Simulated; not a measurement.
## Cd4TeSe3 (P-43m) at 3 levels of theory

One geometry, relaxed with PBE; plane waves with PAW potentials, scalar-relativistic unless the row names spin-orbit coupling. No spin polarisation but for the spin–orbit row. Gaps are the least over mesh and band path; pressure is positive in compression.

```
Cd Te Se
1.0
     6.30232    0.00000    0.00000
     0.00000    6.30232    0.00000
     0.00000    0.00000    6.30232
Cd Te Se
4 1 3
Direct
  0.74159 0.74159 0.25841
  0.74159 0.25841 0.74159
  0.25841 0.74159 0.74159
  0.25841 0.25841 0.25841
  0.00000 0.00000 0.00000
  0.00000 0.50000 0.50000
  0.50000 0.00000 0.50000
  0.50000 0.50000 0.00000
```

```csv
level,cutoff (eV),k mesh,gap (eV),pressure (GPa)
PBE,420,6×6×6,0.42,0.0
```

Problem. What comes out on the same cell with PBE with spin-orbit coupling, PBEsol?

Solution.
```
                       level  cutoff (eV)  k mesh  gap (eV)  pressure (GPa)
PBE with spin-orbit coupling          420   6×6×6      0.26             0.0
                      PBEsol          420   6×6×6      0.31            -2.4
```

Spin-orbit coupling matters for the bands of heavy elements and enters only rows that name it.

It was reached by relaxing an invented guess, and it needn't be the stable form of this composition.

Wall-clock times with 8 atoms in the input, where recorded: PBE cell relaxation, 11 s; PBE single point, 38 s; PBEsol single point, 46 s; PBE single point with spin-orbit coupling, 1.9 min. They ran on 4 threads of Intel Xeon 6975P-C (Granite Rapids). Each time covers all that its run computed. The hosts were shared with other jobs. The program was a development build.
